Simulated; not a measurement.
# RbScS2 (distorted structure, charge +1): how the settings move a single-point run

Aim: see which settings change the result for RbScS2 (distorted structure, charge +1), by how much, and at what cost.

Program: an electronic-structure code. Level of theory: reference: DFT r2SCAN, plane waves, PAW, scalar-relativistic, collinear spin. These are calculated values, not measurements.

1 further run of the same task is left out (it didn't finish).

## 1. The structure to begin with

Symmetry: P1, No. 1, triclinic system. The conventional cell has a = 3.897 Å, b = 6.750 Å, c = 7.996 Å, α = 106.62°, β = 90.00°, γ = 90.10°. Rb (site symmetry 1) has 6 S at 3.22 to 3.48 Å as nearest neighbours. Rb (site symmetry 1) has 6 S at 3.24 to 3.41 Å as nearest neighbours. Around Sc (site symmetry 1) lie 6 S at 2.44 to 2.83 Å. Around Sc (site symmetry 1) lie 6 S at 2.40 to 2.78 Å. S (site symmetry 1) has 3 Sc at 2.44 to 2.78 Å and 3 Rb at 3.22 to 3.48 Å as nearest neighbours. Around S (site symmetry 1) lie 3 Sc at 2.52 to 2.75 Å and 3 Rb at 3.24 to 3.37 Å. S (site symmetry 1) has 3 Sc at 2.40 to 2.75 Å and 3 Rb at 3.28 to 3.43 Å as nearest neighbours. S (site symmetry 1) is surrounded by 3 Sc at 2.62 to 2.83 Å and 3 Rb at 3.22 to 3.41 Å.

Structure file:

```
CELL_PARAMETERS angstrom
5.84828 3.36975 0.01642
-1.95166 3.37362 0.00116
1.96446 1.13459 7.66763
ATOMIC_POSITIONS crystal
Rb 0.00276 0.99288 0.99703
Rb 0.49476 0.52220 0.99505
Sc 0.01169 0.51208 0.52386
Sc 0.49047 0.99894 0.48601
S 0.27860 0.55236 0.67420
S 0.76672 0.04816 0.67995
S 0.24690 0.01496 0.31928
S 0.74197 0.47164 0.31125
```

## 2. Baseline

File input.yaml:

```yaml
crystal:
  lattice:
    - [5.848278, 3.369747, 0.016418]
    - [-1.951659, 3.373615, 0.001164]
    - [1.964465, 1.134586, 7.667626]
  atoms:
    - { symbol: Rb, position: [0.002758, 0.992884, 0.99703] }
    - { symbol: Rb, position: [0.49476, 0.522198, 0.995046] }
    - { symbol: Sc, position: [0.011692, 0.512084, 0.52386] }
    - { symbol: Sc, position: [0.490471, 0.998944, 0.486014] }
    - { symbol: S, position: [0.278605, 0.552358, 0.6742] }
    - { symbol: S, position: [0.766721, 0.048162, 0.679955] }
    - { symbol: S, position: [0.2469, 0.014959, 0.319279] }
    - { symbol: S, position: [0.741974, 0.471635, 0.311252] }
kpoints:
  mp_grid: { grid: [3, 5, 3], shift: [0.0, 0.0, 0.5] }
magnetization:
  spin_polarized: true
scf:
  occupations: { method: fermi_dirac, width: 0.0383 }
hamiltonian:
  pseudopotentials: { kind: paw }
  xc: r2scan
basis:
  ecutwfc: 500
total_charge: 1.0
output:
  forces: true
  stress: true
  eigenvalues: true
  write_density: true
  write_potential: true
  elf: true
  volumetric_format: npy
```

Run with:

```sh
dft run input.yaml --threads 1 --pin off --max-ram 2560MiB --backend cpu --events-out ev --progress --plain --runs-dir out
```

## 3. Changing settings: dispersion d3bj, hubbard.sites [{species: Sc, l: d, u_eff: 1.0}], hubbard.double_counting amf

input.yaml: that of step 2 with these lines changed.

```diff
@@ -23,2 +23,4 @@
   xc: r2scan
+  dispersion: d3bj
+  hubbard: { sites: [{ species: Sc, l: d, u_eff: 1.0 }], double_counting: amf }
 basis:
@@ -30,5 +32 @@
   eigenvalues: true
-  write_density: true
-  write_potential: true
-  elf: true
-  volumetric_format: npy
```

## 4. Changed: scf.algorithm direct_min, ecutwfc 400 eV

input.yaml: that of step 2 with these lines changed.

```diff
@@ -20,2 +20,3 @@
   occupations: { method: fermi_dirac, width: 0.0383 }
+  algorithm: direct_min
 hamiltonian:
@@ -24,3 +25,3 @@
 basis:
-  ecutwfc: 500
+  ecutwfc: "400 eV"
 total_charge: 1.0
@@ -30,5 +31 @@
   eigenvalues: true
-  write_density: true
-  write_potential: true
-  elf: true
-  volumetric_format: npy
```

## 5. Changed: dr2_threshold 1.0e-08, eigensolver.kind davidson, xc_grid 1

input.yaml: that of step 2 with these lines changed.

```diff
@@ -20,2 +20,4 @@
   occupations: { method: fermi_dirac, width: 0.0383 }
+  convergence: { dr2_threshold: 1.0e-08 }
+  eigensolver: { kind: davidson }
 hamiltonian:
@@ -25,2 +27,3 @@
   ecutwfc: 500
+  xc_grid: 1
 total_charge: 1.0
@@ -30,5 +33 @@
   eigenvalues: true
-  write_density: true
-  write_potential: true
-  elf: true
-  volumetric_format: npy
```

What does the calculation give? Wanted: for each run, ending; energy change; pressure; abs. moment; force.

As calculated:

| run | ending | energy change | pressure (GPa) | abs. moment (μB) | force (eV/Å) | cycles | time |
| --- | --- | --- | --- | --- | --- | --- | --- |
| reference | converged | 0 | 2.2 | 0.74 | 1.44 | 13 | 60 s |
| 1: dispersion d3bj, hubbard.sites [{species: Sc, l: d, u_eff: 1.0}], hubbard.double_counting amf | converged | -151.6 meV/atom (U changed: no physical gain or loss) (offset of the dispersion model) | 1.3 | 0.74 | 1.47 | 14 | 60 s |
| 2: scf.algorithm direct_min, ecutwfc 400 eV | converged | +2.2 meV/atom | 2.2 | 0.74 | 1.45 | 15 | 5.7 min |
| 3: dr2_threshold 1.0e-08, eigensolver.kind davidson, xc_grid 1 | converged | +0.2 meV/atom | 2.3 | 0.74 | 1.45 | 14 | 68 s |

Times don't compare one to one where runs were asked for different outputs or read a saved state (see the inputs); cycles may leave out searches for a lower state.

Residual by cycle in the longest SCF loop of each run; runs are numbered as in the table. The quantity is the density residual dr2, in eV.

```csv
cycle,reference,run 1,run 2,run 3
1,3.34,3.34,3.24,3.25
2,1.9,1.9,1.53,1.98
4,0.267,0.267,0.0121,0.221
5,0.136,0.134,2.6e-4,0.116
6,0.0216,0.028,2.6e-6,0.0114
7,0.00488,0.00601,2.1e-7,0.00286
9,4.0e-5,6.3e-5,1.7e-4,6.4e-5
10,5.7e-6,1.2e-5,1.1e-5,8.5e-6
11,9.7e-7,1.4e-6,1.1e-6,1.2e-6
12,1.1e-7,1.4e-7,5.4e-8,1.4e-7
14,-,3.3e-9,2.6e-10,3.8e-9
15,-,-,2.7e-10,-
```

Of the converged runs whose energies compare with the reference's, «scf.algorithm direct_min, ecutwfc 400 eV» moves the energy most (+2.2 meV/atom). Run 2 ran under the cutoff that the potentials recommend, as the log warns, so basis error is mixed into its values. A changed U is a change of model: its shifts are not errors of convergence. Of the variants the dearest is «scf.algorithm direct_min, ecutwfc 400 eV» (5.7 min), the cheapest «dispersion d3bj, hubbard.sites [{species: Sc, l: d, u_eff: 1.0}], hubbard.double_counting amf» (60 s), on a shared host.

Caveats on the reference run: its magnetic state comes from one start and may not be the lowest; the charged cell sits in a uniform background, which enters energy and pressure; the structure is made up and not relaxed.

Time and hardware: 4 of the runs behind this (inputs of 8 atoms) took 60 s to 5.7 min of wall time each, on one thread (processor not recorded). The program was a development build.
